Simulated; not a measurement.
An input:

```yaml
crystal:
  lattice:
    - [4.4002687475, 0.0, 0.0]
    - [-2.2001343737, 3.8107445188, 0.0]
    - [0.0, 0.0, 2.5144927073]
  atoms:
    - { symbol: Fe, position: [1.0, 0.0, 0.0], spin: 2.669 }
    - { symbol: Fe, position: [0.3333333333, 0.6666666667, 0.5], spin: 2.629 }
    - { symbol: Fe, position: [0.6666666667, 0.3333333333, 0.5], spin: 2.629 }
hamiltonian:
  xc: rpbe
  pseudopotentials:
    kind: paw
    paw:
      Fe: "pseudopotentials/Fe.paw"
basis:
  ecutwfc: 420
  fft_grid_basis: typed
kpoints:
  mp_grid: { grid: [10, 10, 15], shift: [0, 0, 0] }
magnetization:
  spin_polarized: true
scf:
  occupations: { method: fermi_dirac, width: 0.05 }
  lower_state_search: "off"
output:
  stress: true
```

and its output:

```
Engine: dft, aarch64-unknown-linux-gnu
Pseudopotentials: kind: paw
Pseudopotential: Fe, paw, valence charge 16, recommended cutoff 420 eV (normal) 
Functional definition: RPBE
  parameter kappa = 0.804
  parameter beta = 0.06672455060314922
  exchange = rpbe_x(kappa = kappa, mu = beta*pi^2/3)
  correlation = pbe_c(beta = beta)
Crystal: 3 atoms, lattice volume = 42.164 Å³
Basis set: ecut = 420 eV, 843 PW (Γ)
Bands: 34, of which v1, the nominal top of the filled ones, is band 24 counted from 1 (23 counted from 0)
Symmetry: 24 space group operations
Space group: P6/mmm (ITA 191), of the structure as read, at distance tolerance 3.5e-5 Å
Magnetic group: BNS 191.233 (UNI 1463), of the structure as read, at distance tolerance 3.5e-5 Å
k-points: 112 of 1500
Non-local potential: Fe, projectors of the file, l = 0: 3, l = 1: 2, l = 2: 3, l = 3: 1
PAW form: soft (Blöchl's): semilocal exchange-correlation on the pseudo side does not see the compensation charge
PAW frozen core: Fe, regenerated for the run's functional, and the local potential with it (the file was generated under x = pbe(κ = 0.804, μ = 0.2195149727645171), c = pbe(β = 0.06672455060314922))
PAW one-centre angular grid: Fe, 590 points (default); XC on 64 Gauss nodes
Initial density: superposition of atomic densities (chi_scale 0.1, normalization cell)
Starting moments: Σ|m| = 7.927 μB on 3 of 3 sites
Initial wavefunctions: pseudopotential atomic-orbital guess
Functional: x = rpbe, c = pbe(β = 0.06672455060314922)
iter 1 solved again at ethr=5.84e-4 eV; its pass at ethr=3.10e-3 eV (dr2=2.81e-1 eV) is discarded
SCF iter   1: F=—  HF=-13454.335658 eV  |F-HF|=—  |Δ(HF+E_count)|=         —  Δρ=4.68e-2 (↑2.76e-2 ↓4.68e-2)  dr2=2.81e-1  dr2_m=4.75e-1  M=8.126 μB ∫|m|=8.168 μB  β_m=1.00  ethr=5.84e-4  ⟨swp⟩=1.3  Hψ=34670  notcnv=0
SCF iter   2: F=—  HF=-13454.595351 eV  |F-HF|=—  |Δ(HF+E_count)|=   2.60e-1  Δρ=3.00e-2 (↑9.95e-3 ↓3.00e-2)  dr2=3.80e-1  dr2_m=8.32e-2  M=8.146 μB ∫|m|=8.417 μB  β_m=0.30  ethr=5.84e-4  ⟨swp⟩=3.0  Hψ=13205  notcnv=0
SCF iter   3: F=—  HF=-13454.849102 eV  |F-HF|=—  |Δ(HF+E_count)|=   2.54e-1  Δρ=2.71e-2 (↑1.44e-2 ↓2.71e-2)  dr2=5.39e-1  dr2_m=6.66e-2  M=8.193 μB ∫|m|=8.481 μB  β_m=1.00  ethr=5.84e-4  ⟨swp⟩=2.0  Hψ=10846  notcnv=0  defer=510
SCF iter   4: F=—  HF=-13454.896307 eV  |F-HF|=—  |Δ(HF+E_count)|=   4.72e-2  Δρ=1.12e-2 (↑1.12e-2 ↓3.96e-3)  dr2=5.16e-2  dr2_m=1.87e-2  M=8.215 μB ∫|m|=8.592 μB  β_m=0.30  ethr=5.84e-4  ⟨swp⟩=2.0  Hψ=8997  notcnv=0  defer=543
SCF iter   5: F=—  HF=-13454.992830 eV  |F-HF|=—  |Δ(HF+E_count)|=   9.65e-2  Δρ=1.24e-2 (↑5.96e-3 ↓1.24e-2)  dr2=2.09e-2  dr2_m=3.07e-2  M=8.244 μB ∫|m|=8.642 μB  β_m=0.30  ethr=1.08e-4  ⟨swp⟩=2.0  Hψ=9654  notcnv=0  defer=543
SCF iter   6: F=—  HF=-13455.044668 eV  |F-HF|=—  |Δ(HF+E_count)|=   5.18e-2  Δρ=9.24e-3 (↑6.17e-3 ↓9.24e-3)  dr2=1.30e-2  dr2_m=2.15e-2  M=8.264 μB ∫|m|=8.677 μB  β_m=0.30  ethr=4.36e-5  ⟨swp⟩=2.1  Hψ=10043  notcnv=0  defer=542
SCF iter   7: F=—  HF=-13455.071222 eV  |F-HF|=—  |Δ(HF+E_count)|=   2.66e-2  Δρ=7.17e-3 (↑5.22e-3 ↓7.17e-3)  dr2=6.82e-3  dr2_m=1.40e-2  M=8.282 μB ∫|m|=8.705 μB  β_m=0.30  ethr=2.71e-5  ⟨swp⟩=1.2  Hψ=7598  notcnv=0  defer=542
SCF iter   8: F=—  HF=-13455.085188 eV  |F-HF|=—  |Δ(HF+E_count)|=   1.40e-2  Δρ=4.67e-3 (↑4.54e-3 ↓4.67e-3)  dr2=9.19e-5  dr2_m=8.18e-3  M=8.297 μB ∫|m|=8.728 μB  β_m=1.00  ethr=1.42e-5  ⟨swp⟩=1.5  Hψ=8020  notcnv=0  defer=542
SCF iter   9: F=—  HF=-13455.088070 eV  |F-HF|=—  |Δ(HF+E_count)|=   2.88e-3  Δρ=1.42e-3 (↑1.05e-3 ↓1.42e-3)  dr2=2.92e-4  dr2_m=5.28e-4  M=8.306 μB ∫|m|=8.758 μB  β_m=1.00  ethr=1.91e-7  ⟨swp⟩=2.4  Hψ=13088  notcnv=0  defer=542
SCF iter  10: F=—  HF=-13455.093566 eV  |F-HF|=—  |Δ(HF+E_count)|=   5.50e-3  Δρ=1.00e-3 (↑5.72e-4 ↓1.00e-3)  dr2=3.56e-4  dr2_m=1.92e-4  M=8.314 μB ∫|m|=8.773 μB  β_m=0.30  ethr=1.91e-7  ⟨swp⟩=2.0  Hψ=12681  notcnv=0  defer=542
Mixer restart at iter 10: flushing history
spin-set hold released at iteration 10 (site moments contracting): the magnetisation degrees of freedom join the quasi-Newton model from the next iteration; the mixer history was flushed
SCF iter  11: F=—  HF=-13455.097874 eV  |F-HF|=—  |Δ(HF+E_count)|=   4.31e-3  Δρ=2.50e-3 (↑1.11e-3 ↓2.50e-3)  dr2=5.34e-3  dr2_m=4.50e-4  M=8.319 μB ∫|m|=8.783 μB  β_m=0.49  ethr=1.91e-7  ⟨swp⟩=2.0  Hψ=12685  notcnv=0  defer=542
SCF iter  12: F=—  HF=-13455.109055 eV  |F-HF|=—  |Δ(HF+E_count)|=   1.12e-2  Δρ=1.32e-2 (↑4.26e-3 ↓1.32e-2)  dr2=1.54e-1  dr2_m=8.32e-3  M=8.334 μB ∫|m|=8.788 μB  β_m=0.09  ethr=1.91e-7  ⟨swp⟩=3.0  Hψ=16577  notcnv=0  defer=545  recentre
SCF iter  13: F=—  HF=-13455.099940 eV  |F-HF|=—  |Δ(HF+E_count)|=   9.11e-3  Δρ=8.73e-4 (↑7.84e-4 ↓8.73e-4)  dr2=3.60e-6  dr2_m=2.64e-4  M=8.326 μB ∫|m|=8.791 μB  β_m=0.22  ethr=1.91e-7  ⟨swp⟩=2.5  Hψ=16635  notcnv=0  defer=560
SCF iter  14: F=—  HF=-13455.101786 eV  |F-HF|=—  |Δ(HF+E_count)|=   1.85e-3  Δρ=9.90e-4 (↑9.90e-4 ↓5.85e-4)  dr2=7.30e-5  dr2_m=2.28e-4  M=8.335 μB ∫|m|=8.805 μB  β_m=0.35  ethr=7.50e-9  ⟨swp⟩=3.2  Hψ=16534  notcnv=0  defer=560
SCF iter  15: F=—  HF=-13455.102000 eV  |F-HF|=—  |Δ(HF+E_count)|=   2.14e-4  Δρ=5.42e-4 (↑1.49e-4 ↓5.42e-4)  dr2=5.98e-5  dr2_m=4.46e-5  M=8.343 μB ∫|m|=8.817 μB  β_m=0.34  ethr=7.50e-9  ⟨swp⟩=3.0  Hψ=13870  notcnv=0  defer=560
SCF iter  16: F=—  HF=-13455.102031 eV  |F-HF|=—  |Δ(HF+E_count)|=   3.04e-5  Δρ=2.13e-4 (↑5.71e-5 ↓2.13e-4)  dr2=1.48e-5  dr2_m=6.43e-6  M=8.343 μB ∫|m|=8.818 μB  β_m=0.66  ethr=7.50e-9  ⟨swp⟩=2.0  Hψ=12708  notcnv=0  defer=560
SCF iter  17: F=—  HF=-13455.102032 eV  |F-HF|=—  |Δ(HF+E_count)|=   1.69e-6  Δρ=2.29e-4 (↑2.03e-5 ↓2.29e-4)  dr2=3.23e-5  dr2_m=4.43e-6  M=8.343 μB ∫|m|=8.818 μB  β_m=0.83  ethr=7.50e-9  ⟨swp⟩=1.2  Hψ=7187  notcnv=0  defer=559
SCF iter  18: F=—  HF=-13455.102031 eV  |F-HF|=—  |Δ(HF+E_count)|=   1.47e-6  Δρ=4.20e-5 (↑7.18e-6 ↓4.20e-5)  dr2=1.11e-6  dr2_m=1.21e-7  M=8.343 μB ∫|m|=8.818 μB  β_m=0.79  ethr=7.50e-9  ⟨swp⟩=2.0  Hψ=8657  notcnv=0  defer=559
SCF iter  19: F=-13455.102031 eV  HF=-13455.102031 eV  |F-HF|=9.61e-9  |Δ(HF+E_count)|=   6.42e-8  Δρ=4.04e-6 (↑5.93e-7 ↓4.04e-6)  dr2=1.10e-8  dr2_m=1.69e-9  M=8.343 μB ∫|m|=8.818 μB  ethr=2.08e-10  ⟨swp⟩=2.9  Hψ=23242  notcnv=0
SCF 1 converged in 19 iterations: F = -13455.102031 eV  dr2 = 1.10e-8
SCF converged after 19 iterations
Magnetization: 8.3428 μB (28.1714 up, 19.8286 down)
Absolute magnetization: 8.8181 μB (∫|ρ↑−ρ↓|, with the PAW one-centre terms)
Spin contamination: 0.1992 ħ² per cell (⟨S²⟩ above its minimum at these occupations)
Per-site moments (μB) at R_I (Å): [(2.861550736845587, 1.03722824176125), (2.824826523883989, 1.03722824176125), (2.8248265238839894, 1.03722824176125)]
Free energy (F): -13455.102031 eV
Harris-Foulkes:  -13455.102031 eV  (|F-HF|=9.61e-9)
Internal energy: -13455.079166 eV  (E = F + TS)
E sigma→0 (E₀):  -13455.090598 eV
Entropy (-TS):   -0.022865 eV (-7.622 meV/atom)
Fermi energy:    14.774718 eV
--- Per-component energies (eV) ---
  E_band       = -822.848235
  E_kinetic    = 1034.017613
  E_local      = -6992.412731  (includes V_loc(G=0)·N_el)
  E_nonlocal   = 666.721695
  E_hartree    = 2910.647224
  E_xc         = -347.404086
  E_vxc        = -446.008175  (∫ρ·V_xc dr)
  E_paw        = -4120.527709  (= ΣΔE_a)
  E_vpaw       = -906.465269  (= ΣTr[D̂ρ^β])
  E_aug_tail   = 0.002409  (compensation charges beyond the density's cutoff)
  E_ewald      = -6605.979224
  E_core_change = -0.144357  (= ΣΔE_core)
  E_smearing   = -0.022865  (= −TS)
  E_closure    = 0.000000  (closes the sum)
  Σ components = -13455.102031   (vs F -13455.102031, Δ=0.00e0)
--- Stress (GPa, compression-positive) ---
      -11.977820       0.000000       0.000000
        0.000000     -11.977820       0.000000
        0.000000       0.000000     -12.438219
  P = ⅓ Tr σ = -12.1313 GPa (-121.313 kbar)
```

The RPBE equation of state behind this (3 atoms in its input) needed 17 s (wall time) on 2 threads of Arm Neoverse V1. The host was shared with other jobs. The program was a development build.
